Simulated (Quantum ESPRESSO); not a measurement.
The system is BPt.

```xyz
2
Lattice="-1.6113 1.6113 2.2516 1.6113 -1.6113 2.2516 1.6113 1.6113 -2.2516" Properties=species:S:1:pos:R:3 pbc="T T T"
B     0.0000    0.0000    2.2516
Pt    0.0000    0.0000    0.0000
```

The cell was built by a generator and needn't be a form met in nature.

| Quantity | Value |
| --- | --- |
| Program | Quantum ESPRESSO 7.5 |
| Task | Wannier functions |
| Functional | PBEsol |
| Potentials or basis | PseudoDojo 0.4.1 SR PBEsol standard |
| Cutoff | 1143 eV |
| Density cutoff | 4572 eV |
| k mesh | 10 × 10 × 10 |
| Occupations | fermi-dirac, width 0.05 eV |
| Spin | no spin polarisation |
| Mixing beta | 0.5 |
| Most SCF iterations | 120 |
| SCF threshold | 4e-10 Ry |
| k mesh for the Wannier functions | 7 × 7 × 7 |
| Projections | B sp, Pt spd |

Start: atomic projections with disentanglement, frozen window up to 3.0 eV over the reference level; the lowest 4 bands are left out. The reference level is the Fermi level, or the middle of the gap.

Problem. With atomic projections with disentanglement, how many functions result, how localised are they, and how well do they interpolate the bands?

Solution. 13 functions with spreads from 0.75 to 2.15 Å², 15.6 Å² in all; they miss the direct bands by 7 meV (root mean square).

Wannier functions:
| function | nearest atom | distance (Å) | spread (Å²) | on-site energy from the reference level (eV) |
| --- | --- | --- | --- | --- |
| 1 | 1 B | 0.00 | 0.81 | -1.29 |
| 2 | 1 B | 0.00 | 0.83 | 5.55 |
| 3 | 1 B | 0.00 | 0.83 | 5.50 |
| 4 | 1 B | 0.00 | 0.83 | 5.50 |
| 5 | 2 Pt | 0.00 | 1.70 | 1.08 |
| 6 | 2 Pt | 0.00 | 2.15 | 11.01 |
| 7 | 2 Pt | 0.00 | 2.13 | 10.79 |
| 8 | 2 Pt | 0.00 | 2.13 | 10.79 |
| 9 | 2 Pt | 0.00 | 0.75 | -2.14 |
| 10 | 2 Pt | 0.00 | 0.89 | -3.12 |
| 11 | 2 Pt | 0.00 | 0.89 | -3.12 |
| 12 | 2 Pt | 0.00 | 0.90 | -3.12 |
| 13 | 2 Pt | 0.00 | 0.76 | -2.22 |

Parts of the spread (Å²): invariant 9.54, diagonal 0.000, off-diagonal 6.08, total 15.62. Against the direct bands the interpolation misses by 7 meV (root mean square) and 49 meV at most, for states up to 1 eV over the reference level.

Caveat: spin-orbit coupling is left out, which moves the levels of the heavy elements.

The Quantum ESPRESSO run behind this (2 atoms in its input) needed 4.2 min of wall time on one thread of Intel Xeon 6975P-C (Granite Rapids). The host was shared with other jobs, which can slow a run.
